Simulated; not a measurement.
The calculation used DFT PBE, scalar-relativistic, plane waves, PAW. All cells share a 420 eV cutoff and Γ-centred k meshes spaced at most about 0.3 Å⁻¹ (about 0.25 or finer for metals, 2π included). No spin polarisation.

Temperature and zero-point effects are left out.

Two forms of ScS₄ were relaxed alike.

A.

```cif
data_structure
_symmetry_space_group_name_H-M 'P6_3mc'
_symmetry_Int_Tables_number 186
_cell_length_a 6.7577
_cell_length_b 6.7577
_cell_length_c 7.2659
_cell_angle_alpha 90.000
_cell_angle_beta 90.000
_cell_angle_gamma 120.000
_cell_volume 287.35
loop_
_atom_site_label
_atom_site_type_symbol
_atom_site_symmetry_multiplicity
_atom_site_Wyckoff_symbol
_atom_site_fract_x
_atom_site_fract_y
_atom_site_fract_z
_atom_site_occupancy
Sc1 Sc 2 a 0.00000 0.00000 0.46237 1
S1 S 6 c 0.84334 0.15666 0.71935 1
S2 S 2 b 0.33333 0.66667 0.29989 1
```

B.

```cif
data_structure
_symmetry_space_group_name_H-M 'P-3m1'
_symmetry_Int_Tables_number 164
_cell_length_a 3.5512
_cell_length_b 3.5512
_cell_length_c 10.8128
_cell_angle_alpha 90.000
_cell_angle_beta 90.000
_cell_angle_gamma 120.000
_cell_volume 118.09
loop_
_atom_site_label
_atom_site_type_symbol
_atom_site_symmetry_multiplicity
_atom_site_Wyckoff_symbol
_atom_site_fract_x
_atom_site_fract_y
_atom_site_fract_z
_atom_site_occupancy
Sc1 Sc 1 a 0.00000 0.00000 0.00000 1
S1 S 2 c 0.00000 0.00000 0.41239 1
S2 S 2 d 0.66667 0.33333 0.86113 1
```

Problem. Which would you expect to be lower, and how large is the difference?

Solution. B is lower, by 87 meV/atom. A has space group P6_3mc (No. 186), 28.7 Å³/atom and no gap on its mesh; B has space group P-3m1 (No. 164), 23.6 Å³/atom and no gap. A holds S–S units of three or more atoms (shortest 2.15 Å); B holds S–S pairs (shortest 1.89 Å). In A, Sc is surrounded by 6 S at 2.55–2.62 Å; S on a site of symmetry m is surrounded by 1 S at 2.15 Å and 2 Sc at 2.55–2.62 Å; S on a site of symmetry 3m is surrounded by 3 S at 2.15 Å. In B, Sc is surrounded by 6 S at 2.54 Å; S on its first site is surrounded by 1 S at 1.89 Å; S on its second site has 3 Sc at 2.54 Å. Both come from invented guesses. The lowest form computed isn't among them: it has space group P4/nbm (No. 125), 22.2 Å³/atom and lies 127 meV/atom below the best shown.

Weakly bound directions are ill-defined at this level, which has no dispersion term (P-3m1), and this can change margins and order among such cells. In P-3m1 an odd number of electrons in the primitive cell allows no gap without spin; a larger cell or a magnetic state could open one. A magnetic state wasn't ruled out in cells without spin, among them P-3m1. Cells relaxed within their symmetry can be saddle points. Some structure types and database cells were kept out of the candidates from the start, so a known form may be missing.
